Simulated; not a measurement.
CsCl (rocksalt): gap against strain (xy shear, engineering strain (angle))

CsCl (rocksalt), relaxed with r2SCAN, then strained (xy shear, engineering strain (angle); angles, axes as in the cell below) with the atoms relaxed again within the symmetry that is left. The symmetry is Fm-3m (No. 225, cubic); a = 7.005 Å in the conventional setting, 42.96 Å³ an atom. Cs has 6 Cl at 3.50 Å; Cl has 6 Cs at 3.50 Å. Spin-unpolarised throughout. Whether this structure exists isn't addressed.

```yaml
crystal:
  lattice:
    - [0.00000, 3.50229, 3.50229]
    - [3.50229, 0.00000, 3.50229]
    - [3.50229, 3.50229, 0.00000]
  atoms:
    - { symbol: Cs, position: [0.00000, 0.00000, 0.00000] }
    - { symbol: Cl, position: [0.50000, 0.50000, 0.50000] }
```

Gaps are the least over each mesh (PBE 6×6×6, r2SCAN 6×6×6, HSE06 4×4×4 when unstrained) and the special points, which keep their unstrained names; stress is the change from the unstrained cell, compression positive.

| strain (%) | gap, PBE (eV) | gap, r2SCAN (eV) | gap, HSE06 (eV) | edges, HSE06 | xy stress, r2SCAN (GPa) | energy rise, r2SCAN (meV/atom) |
| --- | --- | --- | --- | --- | --- | --- |
| -3.43 | 4.912 | 5.473 | 6.157 | X → Γ | +0.11 | 0.5 |
| 0.0 | 4.925 | 5.486 | 6.170 | X → Γ | 0.00 | 0.0 |
| +2.15 | 4.918 | 5.479 | 6.163 | X → Γ | -0.07 | 0.2 |
| +2.38 | 4.916 | 5.478 | 6.162 | X → Γ | -0.08 | 0.2 |
| +3.29 | 4.912 | 5.474 | 6.158 | X → Γ | -0.10 | 0.5 |

The runs are scalar-relativistic, without spin-orbit coupling.

The meshes of the hybrids are coarse, so their gaps aren't converged to the digits shown.

Wall times with 2 atoms in the input: PBE single point (5 runs), 0.52 to 2.5 s each; r2SCAN single point (5 runs), 1.3 to 5.5 s each; HSE06 single point (5 runs), 16 to 64 s each. They ran on 2 to 4 threads of Arm Neoverse V1 (where recorded). Launch command of the longest: `dft run input.yaml --threads 4 --pin off --max-ram 3686MiB --backend cpu --events-out ev --progress --plain --runs-dir out`. Each time covers all that its run computed. Some hosts were shared, so the times are rough. The program was a development build.
